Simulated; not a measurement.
The calculation used DFT PBE, scalar-relativistic, plane waves, PAW. Settings: cutoff 420 eV, Γ-centred meshes spaced at most about 0.3 Å⁻¹ (2π included), Gaussian smearing. No spin polarisation.

These are static total energies at zero pressure.

Two relaxed structures of Sn3GeO4:

A.

```yaml
crystal:
  lattice:
    - [5.38189, 0.00000, 0.00000]
    - [0.00000, 5.38189, 0.00000]
    - [0.00000, 0.00000, 4.96706]
  atoms:
    - { symbol: Sn, position: [0.00000, 0.00000, 0.24322] }
    - { symbol: Sn, position: [0.00000, 0.50000, 0.76694] }
    - { symbol: Sn, position: [0.50000, 0.00000, 0.76694] }
    - { symbol: Ge, position: [0.50000, 0.50000, 0.20142] }
    - { symbol: O, position: [0.74533, 0.25466, 0.00537] }
    - { symbol: O, position: [0.25466, 0.74533, 0.00537] }
    - { symbol: O, position: [0.74533, 0.74533, 0.00537] }
    - { symbol: O, position: [0.25466, 0.25466, 0.00537] }
```

B.

```yaml
crystal:
  lattice:
    - [3.94100, -3.72551, 0.00000]
    - [3.94100, 3.72551, 0.00000]
    - [-0.08858, 0.00000, 5.12630]
  atoms:
    - { symbol: Sn, position: [0.99834, 0.49636, 0.77360] }
    - { symbol: Sn, position: [0.49636, 0.99834, 0.77360] }
    - { symbol: Sn, position: [0.49722, 0.49722, 0.24052] }
    - { symbol: Ge, position: [0.96653, 0.96653, 0.21304] }
    - { symbol: O, position: [0.29916, 0.29916, 0.96054] }
    - { symbol: O, position: [0.73686, 0.73686, 0.03902] }
    - { symbol: O, position: [0.21719, 0.79141, 0.00150] }
    - { symbol: O, position: [0.79141, 0.21719, 0.00150] }
```

Question: Which would you expect to be lower, and how large is the difference?

Answer: B is lower, by 8 meV/atom. A has space group P4mm (No. 99), 18.0 Å³/atom and a gap of 0.72 eV on its mesh; B has space group Cm (No. 8), 18.8 Å³/atom and a gap of 0.56 eV. Counting O atoms around Ge and Sn (those within 1.25 times the shortest such distance or 1.15 times the sum of covalent radii, 1.27 where that leaves under three; a plus sign parts nearer from farther groups; a slash parts the counts of unlike sites), A has Sn 4, Ge 4 and B has Sn 2+2/4, Ge 3. In A, around Sn on a site of symmetry 4mm lie 4 O at 2.27 Å; around Ge lie 4 O at 2.11 Å; around O lie 1 Ge at 2.11 Å, 3 Sn at 2.24–2.27 Å and 4 O at 2.64–2.74 Å; 1 more site not described. In B, Sn on a site of symmetry 1 has 1 O at 2.12 Å and 3 O at 2.28–2.34 Å; around Ge lie 3 O at 1.95–2.00 Å; O on a site of symmetry m has 3 Sn at 2.10–2.12 Å; 3 more sites not described. Both come from invented guesses. Shaken at random and relaxed again, A falls into a cell with space group P1 (No. 1), 35 meV/atom lower and the lowest form computed, so it is a saddle point or a shallow minimum.

Weakly bound directions are ill-defined at this level, which has no dispersion term (P4mm, Cm), and this can change margins and order among such cells. Kohn–Sham gaps at this level usually fall short of measured ones. Cells without such a test can be saddle points. Some structure types and database cells were kept out of the candidates from the start, so a known form may be missing.
